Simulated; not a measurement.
**Structure search for Mg₃BeS**

All numbers below come from an electronic-structure code, DFT PBE, scalar-relativistic, plane waves, PAW. All cells share a 420 eV cutoff and Γ-centred k meshes spaced at most about 0.3 Å⁻¹ (about 0.25 or finer for metals, 2π included). No spin polarisation.

The zero of energy is the elements' standard structures at the same level; no fitted shifts are applied.

Temperature and zero-point effects are left out. Only the structures computed here compete, so a lower one can exist. For metals, differences of a few meV/atom aren't resolved. The reference form of S is held partly by dispersion forces, which this level lacks.

Invented guesses were relaxed alike, and ends that match in structure were merged. ΔE counts from the first row. Coordination counts Be or Mg atoms around S (for each partner element, those within 1.25 times its shortest distance or 1.15 times the sum of covalent radii, where it is the nearest in units of that sum or under 1.3; a plus sign parts groups by distance over the sum of covalent radii; the shortest distance is added where it exceeds 1.18 times the sum of covalent radii). The ends were matched against large subsets of the Crystallography Open Database and the Materials Project, so a missing match doesn't prove that a structure is unreported.

```csv
#,reached from,type and space group,atoms,Å³/atom,coordination,ΔE (meV/atom),gap on mesh (eV),in databases
1,AlSiTe3 type (P-31m),P-31m (No. 162),10,19.4,S 6,0,0.00,no match
2,GaFe3As type (P-6m2),P-6m2 (No. 187),5,19.5,S 6,91,0.00,no match
3,Ag3SI type (R3),R3 (No. 146),5,22.0,S 3+3,146,0.00,no match
4,CeBPt3 type (P4mm),P4mm (No. 99),5,23.3,S 4,248,0.00,no match
5,random cell,P4mm (No. 99),5,29.8,S 1+4,333,0.00,no match
6,Ca3GeN type (Pm-3m),"antiperovskite, Pm-3m (No. 221)",5,21.9,S 6,341,0.00,no match
7,NdVO3 type (Pm-3m),"antiperovskite, Pm-3m (No. 221)",5,21.0,S 12 from 3.3 Å,343,0.00,no match
```

The lowest: Space group P-31m (No. 162), trigonal, a = 7.310 Å, c = 4.190 Å. Mg has 1 Be at 2.45 Å and 2 S at 2.65 Å; Be is surrounded by 2 Be at 2.05–2.14 Å and 3 Mg at 2.45 Å; S has 6 Mg at 2.65 Å. Its energy over the elements is −0.14 eV/atom. Whether it is stable depends on the other phases of the system, which aren't compared here. An observed structure of this formula, if there is one, may be missing.

```cif
data_structure
_symmetry_space_group_name_H-M 'P-31m'
_symmetry_Int_Tables_number 162
_cell_length_a 7.3100
_cell_length_b 7.3100
_cell_length_c 4.1895
_cell_angle_alpha 90.000
_cell_angle_beta 90.000
_cell_angle_gamma 120.000
_cell_volume 193.88
loop_
_atom_site_label
_atom_site_type_symbol
_atom_site_symmetry_multiplicity
_atom_site_Wyckoff_symbol
_atom_site_fract_x
_atom_site_fract_y
_atom_site_fract_z
_atom_site_occupancy
Mg1 Mg 6 k 0.00000 0.66488 0.75249 1
Be1 Be 2 e 0.00000 0.00000 0.25522 1
S1 S 2 d 0.66667 0.33333 0.50000 1
```

The second: Space group P-6m2 (No. 187), hexagonal, a = 3.952 Å, c = 7.211 Å. Mg on a site of symmetry 3m is surrounded by 3 S at 2.75 Å, 4 Mg at 3.08 Å and 3 Be at 3.08 Å; Mg on a site of symmetry -6m2 is surrounded by 3 Be at 2.28 Å and 6 Mg at 3.08 Å; around Be lie 3 Mg at 2.28 Å and 6 Mg at 3.08 Å; around S lie 6 Mg at 2.75 Å. Counting Be or Mg atoms around S, the first and the second both have S 6. Cells relaxed within their symmetry can be saddle points. Some structure types and database cells were kept out of the candidates from the start, so a known form may be missing.
